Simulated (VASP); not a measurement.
# BN: convergence, charged layer

BN, sheet, 2 atoms in the cell. RPBE; PAW potentials B, N (PBE set). VASP 6.6.1.

Wanted: energies over the neutral cell within 0.003 eV.

Starting cell: layer relaxed first with the same functional; Charge step (e per cell): 0.02.

POSCAR of the starting run:
```
BN
1.0
    2.5247149007      0.0000000000      0.0000000000
    3.7870723513      2.1864672414      0.0000000000
    0.0000000000      0.0000000000     14.0003132598
B N
1 1
Direct
    0.0000000000      0.0000000000      0.5000111876
    1.0000000000      0.6666666667      0.4999888124
```

The series start from vacuum (Å): 14; truncation: LCOARSEN F, default padding; k spacing (1/Å): 0.2; Cutoff ENCUT (eV): 525; PREC: Accurate; ALGO: Normal. Each series keeps the choices made before it, and each single choice may use up half of a tolerance. Times cover all steps of a run.

## Vacuum (Å)

| Vacuum (Å) | Energies over the neutral cell, largest deviation (eV) | Time (s) |
|---|---|---|
| 8 | 0.0001 | 94 |
| 11 | 0.0000 | 160 |
| 14 | 0.0000 | 279 |
| 18 (reference) | 0.0000 | 330 |

## Truncation

| Truncation | Energies over the neutral cell, largest deviation (eV) | Time (s) |
|---|---|---|
| LCOARSEN F, default padding | 0.0000 | 94 |
| LCOARSEN T | 0.0000 | 97 |
| IPAD 1, FACTOR 0.5 | 0.0006 | 88 |

## k spacing (1/Å)

| k spacing (1/Å) | Energies over the neutral cell, largest deviation (eV) | Time (s) |
|---|---|---|
| 0.5 | 0.0025 | 40 |
| 0.3 | 0.0003 | 68 |
| 0.2 | 0.0002 | 94 |
| 0.1 (reference) | 0.0000 | 365 |

## Cutoff ENCUT (eV)

| Cutoff ENCUT (eV) | Energies over the neutral cell, largest deviation (eV) | Time (s) |
|---|---|---|
| 400 | 0.0000 | 38 |
| 460 | 0.0000 | 47 |
| 525 | 0.0000 | 68 |
| 725 (reference) | 0.0000 | 86 |

## PREC

| PREC | Energies over the neutral cell, largest deviation (eV) | Time (s) |
|---|---|---|
| Accurate | 0.0000 | 38 |
| Normal | 0.0000 | 19 |

## ALGO

| ALGO | Energies over the neutral cell, largest deviation (eV) | Time (s) |
|---|---|---|
| Normal | 0.0000 | 19 |
| Fast | 0.0000 | 19 |

## Question

The rows run from the loosest to the tightest (no order: truncation, PREC, ALGO). For each series: choose the loosest value from which every tighter one stays within half of the tolerance; where there is no order, keep the first row unless others stay within half of the tolerance and take at least 30 % less time, and then take the fastest.

## Answer

- vacuum (Å): 8
- truncation: LCOARSEN F, default padding
- k spacing (1/Å): 0.3
- Cutoff ENCUT (eV): 400
- PREC: Normal
- ALGO: Normal

## All choices together

| Input | Energies over the neutral cell, largest deviation (eV) |
|---|---|
| uniform background, no truncation (naive) | 0.0296 |
| chosen settings | 0.0001 |
| reference settings throughout | 0.0000 |

The tolerance is met.

Values of the reference run: Energies over the neutral cell: 0.1115, 0.05647, 0 eV over the neutral cell.

## The input

INCAR.step1:
```
PREC = Normal
ENCUT = 400
EDIFF = 1E-6
ISMEAR = 0
SIGMA = 0.05
LREAL = F
LASPH = T
ALGO = Normal
NELM = 150
LWAVE = F
LCHARG = F
GGA = RP
KPAR = 4
KERNEL_TRUNCATION/LTRUNCATE = T
KERNEL_TRUNCATION/IDIMENSIONALITY = 2
KERNEL_TRUNCATION/ISURFACE = 3
KERNEL_TRUNCATION/LCOARSEN = F
```

INCAR.step2, as INCAR.step1 but for:
```
+ NELECT = 7.98
```

INCAR.step3 changes the same tag again: NELECT = 7.99.

KPOINTS:
```
Automatic mesh
0
Gamma
  17 10 1
  0 0 0
```

POSCAR:
```
BN
1.0
    2.5247149007      0.0000000000      0.0000000000
    3.7870723513      2.1864672414      0.0000000000
    0.0000000000      0.0000000000      8.0003132598
B N
1 1
Direct
    0.0000000000      0.0000000000      0.5000195780
    1.0000000000      0.6666666667      0.4999804220
```

Commands (each step's output is kept before the next begins):
```
cat potpaw_PBE.64/B/POTCAR potpaw_PBE.64/N/POTCAR > POTCAR
cp INCAR.step1 INCAR
mpirun -np 4 vasp_std > vasp.out
rm WAVECAR CHG
cp INCAR.step2 INCAR
mpirun -np 4 vasp_std > vasp.out
rm WAVECAR CHG
cp INCAR.step3 INCAR
mpirun -np 4 vasp_std > vasp.out
```

Limits: An infinite charged layer has no vacuum level far away: the truncated interaction sets the zero in the layer itself, so the energy per hole falls with the charge and equals the ionisation potential only at small charge.

The chosen input took VASP 6.6.1 19 s on 4 cores (Intel Xeon Platinum 8259CL @ 2.50GHz (Skylake/Cascade Lake)), a shared host.

## An input that fails: truncation along an axis in the plane

It runs to its end, but against the unchanged starting input it is off by 0.1287 eV in the energies over the neutral cell.

Changes against the starting input:
```
(all steps)
- KERNEL_TRUNCATION/ISURFACE = 3
+ KERNEL_TRUNCATION/ISURFACE = 1
```
